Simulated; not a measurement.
**LaI2 (MoSi2 type): zero-pressure volume and bulk modulus with rPW86-PBE + rVV10**

Aim: take the cell of LaI2 (MoSi2 type) to zero pressure with rPW86-PBE + rVV10, then fit an equation of state.

Method: DFT rPW86-PBE + rVV10, scalar-relativistic, plane waves, PAW.

2 further runs of the same task are left out: 1 that didn't finish, 1 set aside as unsound or not needed.

## 1. Starting point

It takes space group I4/mmm (No. 139, tetragonal). The conventional cell has a = 3.915 Å, b = 3.915 Å, c = 14.023 Å, α = 90.00°, β = 90.00°, γ = 90.00°. La (site symmetry 4/mmm) has 8 I at 3.35 Å as nearest neighbours. Around I (site symmetry 4mm) lie 4 La at 3.35 Å.

Structure file:

```
CELL_PARAMETERS angstrom
-1.95732 1.95732 7.01127
1.95732 -1.95732 7.01127
1.95732 1.95732 -7.01127
ATOMIC_POSITIONS crystal
La 0.00000 0.00000 0.00000
I 0.36551 0.36551 0.00000
I 0.63449 0.63449 0.00000
```

At PBE, an earlier run found 1.32 GPa for this cell of 35.815 Å³/atom (8×8×8 mesh), a metal on this mesh.

## 2. At the given cell

Input file input.yaml:

```yaml
crystal:
  lattice:
    - [-1.9573229483, 1.9573229483, 7.0112651678]
    - [1.9573229483, -1.9573229483, 7.0112651678]
    - [1.9573229483, 1.9573229483, -7.0112651678]
  atoms:
    - { symbol: La, position: [0.0, 0.0, 0.0] }
    - { symbol: I, position: [0.3655108962, 0.3655108962, 0.0] }
    - { symbol: I, position: [0.6344891038, 0.6344891038, 0.0] }
basis:
  ecutwfc: 420
  ecutrho_ratio: 4
kpoints:
  mp_grid: { grid: [8, 8, 8] }
hamiltonian:
  xc: { exchange: rpw86, correlation: pbe }
  dispersion: rvv10
scf:
  occupations: { method: gaussian, width: 0.05 }
output:
  forces: true
  stress: true
  eigenvalues: true
relax:
  f_tol: 0.02
  max_steps: 40
  cell: { stress_tol: 0.2, fix: [volume] }
```

Started as:

```bash
> dft run input.yaml --threads 4 --pin off --max-ram 6144MiB --backend cpu --events-out ev --progress --plain --runs-dir out
```

The runs that follow: A step to a new volume; A step to a new volume; Volume × 0.98 of the new zero; Volume × 1.02 of the new zero; Volume × 0.96 of the new zero; Volume × 1.04 of the new zero.

What does the calculation give? Wanted: V0; B0; gap on the mesh.

As calculated:

```
       quantity           value
             V0  36.677 Å³/atom
             B0          24 GPa
gap on the mesh    none (metal)
    time in all            84 s
```

In words: rPW86-PBE + rVV10 puts the minimum at 36.68 Å³/atom, +2.4 % from the cell given, which stood at 1.3 GPa under PBE, with a bulk modulus of 24 GPa. The PAW datasets were made for PBE. Spin polarisation wasn't allowed in this run.

Cost: 8 of the runs behind this (inputs of 3 atoms) took 11 to 34 s of wall time each (median 12 s), on 4 threads of Arm Neoverse V2. Of these: PBE fixed-volume relaxation, 34 s. The hosts were shared with other jobs. The program was a development build.
